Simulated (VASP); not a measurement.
Runs of VASP 6.6.1 on PtCl2. Symmetry: Fm-3m, No. 225, cubic system. The conventional cell has a = 6.256 Å, b = 6.256 Å, c = 6.256 Å, α = 90.00°, β = 90.00°, γ = 90.00°. Pt (site symmetry m-3m) has 8 Cl at 2.71 Å as nearest neighbours. Around Cl (site symmetry -43m) lie 4 Pt at 2.71 Å. The cell comes from a database or a generator and needn't be the stable form of this composition.

| level | spin | U | fixed moment (μB) | gap on the mesh (eV) | pressure (GPa) | moment (μB) |
| --- | --- | --- | --- | --- | --- | --- |
| PBE+U | collinear, ferromagnetic start | Pt d U = 8 eV | - | none | 0.5 | 2.00 |
| PBE+U | collinear, ferromagnetic start | Pt d U = 7 eV | - | none | 0.9 | 2.00 |
| PBEsol+U | collinear, random start | Pt d U = 8 eV | - | none | -4.4 | 2.00 |
| PBE+U | collinear, random start | Pt d U = 8 eV | - | none | 0.5 | 2.00 |
| PBE+U | collinear, ferromagnetic start | Pt d U = 7 eV | 2 | - | 0.9 | 2.00 |
| PBEsol+U | collinear, ferromagnetic start | Pt d U = 8 eV | - | none | -4.4 | 2.00 |
| PBEsol+U | collinear, ferromagnetic start | Pt d U = 3 eV | - | none | -3.2 | 2.00 |
| PBEsol+U | collinear, ferromagnetic start | Pt d U = 8 eV | 1 | - | -5.8 | 1.00 |
| PBE+U | off | Pt d U = 7 eV | - | none | (a) | - |

Alike in all rows: task single point; potentials or basis VASP PAW PBE potentials, release 64 (Pt, Cl); cell as given; k mesh 5 × 5 × 5; cutoff (eV) 520; smearing gaussian 0.05 eV.

Question: Fill in the values left out.

Answer: (a) -1.7.

Caveats: the PAW data sets were made with another functional, which shifts forces and pressure a little (some runs); the total moment is fixed, so each spin has its own Fermi level (some runs); the moment is held away from its start (some runs); U without spin polarisation on a metal has little footing (some runs).

A k mesh can miss the band edges, and the runs leave out spin-orbit coupling on Pt.

A gap of «none» marks a metal or a gap under the smearing width.

Wall time of the runs with 3 atoms in the input: PBEsol+U single point (4 runs), 24 to 30 s each on one MPI rank of Intel Xeon 6975P-C (Granite Rapids); PBE+U single point (5 runs), 19 to 50 s each on one MPI rank of Intel Xeon Platinum 8259CL (Skylake/Cascade Lake). Launch command: `mpirun -np 1 vasp_std > vasp.out`. The times give a sense of scale, and aren't a controlled comparison. The hosts were shared with other jobs, which can slow a run.
